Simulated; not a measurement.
Input

```yaml
crystal:
  lattice:
    - [3.000710373, 0.0, 0.0]
    - [-1.5003551865, 2.5986914124, 0.0]
    - [0.0, 0.0, 5.9261569577]
  atoms:
    - { symbol: Cd, position: [0.3333333333, 0.6666666667, 0.25] }
    - { symbol: Cd, position: [0.6666666667, 0.3333333333, 0.75] }
hamiltonian:
  xc: pbe
  pseudopotentials:
    kind: paw
    paw:
      Cd: "pseudopotentials/Cd.paw"
basis:
  ecutwfc: 420
  fft_grid_basis: typed
kpoints:
  mp_grid: { grid: [17, 17, 8], shift: [0, 0, 0] }
magnetization:
  spin_polarized: false
scf:
  occupations: { method: fermi_dirac, width: 0.1 }
  lower_state_search: "off"
output:
  stress: true
```

and its output:

```
Engine: dft, x86_64-unknown-linux-gnu
Pseudopotentials: kind: paw
Pseudopotential: Cd, paw, valence charge 20, recommended cutoff 420 eV (normal) 
Functional definition: PBE
  parameter kappa = 0.804
  parameter beta = 0.06672455060314922
  exchange = pbe_x(kappa = kappa, mu = beta*pi^2/3)
  correlation = pbe_c(beta = beta)
Crystal: 2 atoms, lattice volume = 46.212 Å³
Basis set: ecut = 420 eV, 859 PW (Γ)
Bands: 24, of which v1, the nominal top of the filled ones, is band 20 counted from 1 (19 counted from 0)
Symmetry: 24 space group operations
Space group: P63/mmc (ITA 194), of the structure as read, at distance tolerance 3.6e-5 Å
k-points: 165 of 2312
Non-local potential: Cd, projectors of the file, l = 0: 3, l = 1: 2, l = 2: 2, l = 3: 1
PAW form: soft (Blöchl's): semilocal exchange-correlation on the pseudo side does not see the compensation charge
PAW one-centre angular grid: Cd, 590 points (default); XC on 64 Gauss nodes
Initial density: superposition of atomic densities (neutral atoms: chi_scale 0, normalization atom), corrected by the library's trained network
Initial wavefunctions: pseudopotential atomic-orbital guess
Functional: x = pbe(κ = 0.804, μ = 0.2195149727645171), c = pbe(β = 0.06672455060314922)
SCF iter   1: F=—  HF=-16508.909220 eV  |F-HF|=—  |Δ(HF+E_count)|=         —  Δρ=8.85e-4  dr2=4.19e-4  ethr=1.77e-3  ⟨swp⟩=5.6  Hψ=15093  notcnv=0
SCF iter   2: F=—  HF=-16508.909759 eV  |F-HF|=—  |Δ(HF+E_count)|=   5.39e-4  Δρ=5.91e-4  dr2=2.13e-4  ethr=1.05e-6  ⟨swp⟩=2.1  Hψ=7211  notcnv=0
SCF iter   3: F=—  HF=-16508.909755 eV  |F-HF|=—  |Δ(HF+E_count)|=   4.07e-6  Δρ=1.12e-4  dr2=9.05e-6  ethr=5.32e-7  ⟨swp⟩=2.0  Hψ=4317  notcnv=0
SCF iter   4: F=—  HF=-16508.909749 eV  |F-HF|=—  |Δ(HF+E_count)|=   5.93e-6  Δρ=3.93e-5  dr2=3.31e-7  ethr=2.26e-8  ⟨swp⟩=2.8  Hψ=5752  notcnv=0
iter 5 did not close the SCF: its close was put off for the readings that it lacked (scf_convergence_deferred on its scf_iter line)
SCF iter   5: F=-16508.909749 eV  HF=-16508.909749 eV  |F-HF|=1.31e-8  |Δ(HF+E_count)|=   6.32e-7  Δρ=1.06e-5  dr2=3.99e-8  ethr=8.27e-10  ⟨swp⟩=2.0  Hψ=6036  notcnv=0
SCF iter   6: F=-16508.909749 eV  HF=-16508.909750 eV  |F-HF|=1.75e-9  |Δ(HF+E_count)|=   5.77e-9  Δρ=3.21e-6  dr2=3.73e-9  ethr=9.96e-11  ⟨swp⟩=2.0  Hψ=13250  notcnv=0
SCF 1 converged in 6 iterations: F = -16508.909749 eV  dr2 = 3.73e-9
SCF converged after 6 iterations
Free energy (F): -16508.909749 eV
Harris-Foulkes:  -16508.909750 eV  (|F-HF|=1.75e-9)
Internal energy: -16508.889875 eV  (E = F + TS)
E sigma→0 (E₀):  -16508.899812 eV
Entropy (-TS):   -0.019875 eV (-9.937 meV/atom)
Fermi energy:    13.484166 eV
--- Per-component energies (eV) ---
  E_band       = -834.213389
  E_kinetic    = 1009.096844
  E_local      = -6132.022657  (includes V_loc(G=0)·N_el)
  E_nonlocal   = 64.063722
  E_hartree    = 2872.607980
  E_xc         = -354.016225
  E_vxc        = -444.011169  (∫ρ·V_xc dr)
  E_paw        = -8164.063275  (= ΣΔE_a)
  E_vpaw       = -1076.551576  (= ΣTr[D̂ρ^β])
  E_aug_tail   = 0.000027  (compensation charges beyond the density's cutoff)
  E_ewald      = -5804.556292
  E_smearing   = -0.019875  (= −TS)
  E_closure    = -0.000000  (closes the sum)
  Σ components = -16508.909749   (vs F -16508.909749, Δ=0.00e0)
--- Stress (GPa, compression-positive) ---
        0.203131       0.000000       0.000000
       -0.000000       0.203131       0.000000
        0.000000       0.000000      -0.084569
  P = ⅓ Tr σ = 0.1072 GPa (1.072 kbar)
```

Launched by

```sh
dft run input.yaml --threads 1 --pin off --max-ram 3584MiB --backend cpu --events-out ev --progress --plain --runs-dir out
```

On 1 thread of Intel(R) Xeon(R) Platinum 8259CL CPU @ 2.50GHz (Skylake/Cascade Lake) (shared host) this took about 7.9 s of wall time and 7.9 s of CPU time.
